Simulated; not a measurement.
## Polymorphs of Hf₂SiOF₂

All numbers below come from DFT PBE, scalar-relativistic, plane waves, PAW. Settings: cutoff 420 eV, Γ-centred meshes spaced at most about 0.3 Å⁻¹, and about 0.25 Å⁻¹ or finer for metals (2π included), Gaussian smearing. No spin polarisation.

Formation energies are uncorrected and refer to the elements' standard structures at the same level (F₂, O₂ as molecules).

Temperature and zero-point effects are left out. The comparison covers the computed candidates alone. These runs have no spin–orbit coupling, which can matter for Hf.

Invented guesses were relaxed alike, and ends that match in structure were merged. ΔE counts from the first row. Coordination counts F or O atoms around Hf and Si (for each partner element, those within 1.25 times its shortest distance or 1.15 times the sum of covalent radii, where it is the nearest in units of that sum or under 1.3; a plus sign parts groups by distance over the sum of covalent radii; the shortest distance is added where it exceeds 1.18 times the sum of covalent radii; a slash parts the counts of unlike sites). The ends were matched against large subsets of the Crystallography Open Database and the Materials Project, so a missing match doesn't prove that a structure is unreported.

```tsv
#	reached from	type and space group	atoms	Å³/atom	coordination	ΔE (meV/atom)	gap on mesh (eV)	in databases
1	LaYMn2Si2 type (P4mm)	P4mm (No. 99)	6	13.3	Hf 4/8, Si 4 from 3.4 Å	0	0.00	no match
2	LiTbCu2P2 type (P-3m1)	P-3m1 (No. 164)	6	13.0	Hf 3+4, Si 6 from 3.1 Å	196	0.00	no match
3	LaCr2Si2C type (P4/mmm)	P4/mmm (No. 123)	6	14.2	Hf 2+4, Si 2 from 2.3 Å	647	0.00	no match
4	Nd2FeSi2Ru type (P-4m2)	P-4m2 (No. 115)	6	13.4	Hf 4+2, Si 4 from 2.2 Å	923	0.00	no match
5	PrSi2Mo2C type (P4/mmm)	P4/mmm (No. 123)	6	16.8	Hf 4, Si 2 from 2.2 Å	1428	0.00	no match
6	CeSi2Mo2C type (P4/mmm)	P4/mmm (No. 123)	6	14.6	Hf 4, Si 2 from 2.9 Å	1692	0.00	no match
```

The lowest: Space group P4mm (No. 99), tetragonal, a = 3.207 Å, c = 7.774 Å. Around Hf on its first site lie 4 O at 2.28 Å, 4 F at 2.42 Å, 1 Si at 2.76 Å and 4 Hf at 3.21 Å; around Hf on its second site lie 4 F at 2.27 Å, 4 Si at 2.77 Å and 4 Hf at 3.21 Å; around Si lie 5 Hf at 2.76–2.77 Å; O has 4 Hf at 2.28 Å and 4 F at 2.63 Å; around F lie 4 F at 2.27 Å, 2 Hf at 2.27 Å, 2 Hf at 2.42 Å and 2 O at 2.63 Å. Its energy over the elements is −2.06 eV/atom. Whether it is stable depends on the other phases of the system, which aren't compared here. An observed structure of this formula, if there is one, may be missing.

```
CELL_PARAMETERS angstrom
3.20750 0.00000 0.00000
0.00000 3.20750 0.00000
0.00000 0.00000 7.77397
ATOMIC_POSITIONS crystal
Hf 0.50000 0.50000 0.74735
Hf 0.00000 0.00000 0.18683
Si 0.50000 0.50000 0.39212
O 0.00000 0.00000 0.71266
F 0.50000 0.00000 0.98052
F 0.00000 0.50000 0.98052
```

The second: Space group P-3m1 (No. 164), trigonal, a = 3.746 Å, c = 6.435 Å. Around Hf lie 3 F at 2.19 Å, 1 F at 2.50 Å, 3 O at 2.59 Å and 3 Si at 2.80 Å; Si is surrounded by 6 Hf at 2.80 Å, 6 F at 3.05 Å and 2 O at 3.22 Å; O is surrounded by 6 F at 2.41 Å, 6 Hf at 2.59 Å and 2 Si at 3.22 Å; F is surrounded by 3 Hf at 2.19 Å, 3 O at 2.41 Å, 1 Hf at 2.50 Å, 3 F at 3.04 Å and 3 Si at 3.05 Å. The shortest distance is 2.27 Å (Hf–F and F–F) in the first and 2.19 Å (Hf–F) in the second. Cells relaxed within their symmetry can be saddle points. Some types were kept out of the candidates beforehand, so the set may lack a known form.
